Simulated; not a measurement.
# Polymorphs of Hf3O

Method: DFT PBE, scalar-relativistic, plane waves, PAW. Settings: cutoff 420 eV, Γ-centred meshes spaced at most about 0.3 Å⁻¹, and about 0.25 Å⁻¹ or finer for metals (2π included), Gaussian smearing. No spin polarisation.

Energies over the elements count from the elements' standard structures at the same level (O₂ as a molecule), with no fitted energy shifts.

These are static total energies at zero pressure. The comparison covers the computed candidates alone. For metals, differences of a few meV/atom aren't resolved. These runs have no spin–orbit coupling, which can matter for Hf.

Invented guesses were relaxed alike, and ends that match in structure were merged. ΔE counts from the first row. Coordination counts Hf atoms around O (those within 1.25 times the shortest such distance or 1.15 times the sum of covalent radii, 1.27 where that leaves under three; a plus sign parts nearer from farther groups; the shortest distance is added where it exceeds 1.18 times the sum of covalent radii). The ends were matched against large subsets of the Crystallography Open Database and the Materials Project, so a missing match doesn't prove that a structure is unreported.

| # | reached from | type and space group | atoms | Å³/atom | coordination | ΔE (meV/atom) | gap on mesh (eV) | in databases |
| --- | --- | --- | --- | --- | --- | --- | --- | --- |
| 1 | Zr3O type (R-3c) | anti-AlF3, R-3c (No. 167) | 8 | 17.4 | O 6 | 0 | 0.00 | no match |
| 2 | a cell proposed by chemical analogy | P-31c (No. 163) | 16 | 17.4 | O 6 | 1 | 0.00 | no match |
| 3 | a cell proposed by chemical analogy | P6_322 (No. 182) | 8 | 17.4 | O 6 | 5 | 0.00 | no match |
| 4 | a cell proposed by chemical analogy | P6_3/mmc (No. 194) | 8 | 17.6 | O 6 | 134 | 0.00 | no match |
| 5 | anti-ReO3 type (Pm-3m) | anti-ReO3, Pm-3m (No. 221) | 4 | 21.1 | O 6 | 890 | 0.00 | no match |
| 6 | Na3As type (P6_3/mmc) | P6_3/mmc (No. 194) | 8 | 20.0 | O 2+3 | 961 | 0.00 | no match |
| 7 | Cu3Au (L1_2) type (Pm-3m) | Pm-3m (No. 221) | 4 | 18.7 | O 12 from 3.0 Å | 1591 | 0.00 | no match |

The first two are tied within the noise. The first: Space group R-3c (No. 167), trigonal, a = 5.597 Å, c = 15.401 Å. Around Hf lie 2 O at 2.26 Å and 12 Hf at 3.17–3.27 Å; around O lie 6 Hf at 2.26 Å. Its energy over the elements is −1.32 eV/atom. It lies below the elements, which doesn't yet make it stable against other compounds or structures. An observed structure of this formula, if there is one, may be missing.

```
CELL_PARAMETERS angstrom
2.79838 1.61564 5.13380
-2.79838 1.61564 5.13380
0.00000 -3.23129 5.13380
ATOMIC_POSITIONS crystal
Hf 0.08702 0.41298 0.75000
Hf 0.75000 0.08702 0.41298
Hf 0.41298 0.75000 0.08702
Hf 0.91298 0.58702 0.25000
Hf 0.25000 0.91298 0.58702
Hf 0.58702 0.25000 0.91298
O 0.50000 0.50000 0.50000
O 0.00000 0.00000 0.00000
```

The second: Space group P-31c (No. 163), trigonal, a = 5.593 Å, c = 10.270 Å. Hf has 2 O at 2.26 Å and 12 Hf at 3.16–3.26 Å; around O on a site of symmetry -3 lie 6 Hf at 2.26 Å; around O on a site of symmetry 32 lie 6 Hf at 2.26 Å. Counting Hf atoms around O, the first and the second both have O 6. Cells relaxed within their symmetry can be saddle points.

```cif
data_structure
_symmetry_space_group_name_H-M 'P-31c'
_symmetry_Int_Tables_number 163
_cell_length_a 5.5934
_cell_length_b 5.5934
_cell_length_c 10.2698
_cell_angle_alpha 90.000
_cell_angle_beta 90.000
_cell_angle_gamma 120.000
_cell_volume 278.26
loop_
_atom_site_label
_atom_site_type_symbol
_atom_site_symmetry_multiplicity
_atom_site_Wyckoff_symbol
_atom_site_fract_x
_atom_site_fract_y
_atom_site_fract_z
_atom_site_occupancy
Hf1 Hf 12 i 0.66551 0.66874 0.12423 1
O1 O 2 b 0.00000 0.00000 0.00000 1
O2 O 2 c 0.33333 0.66667 0.25000 1
```
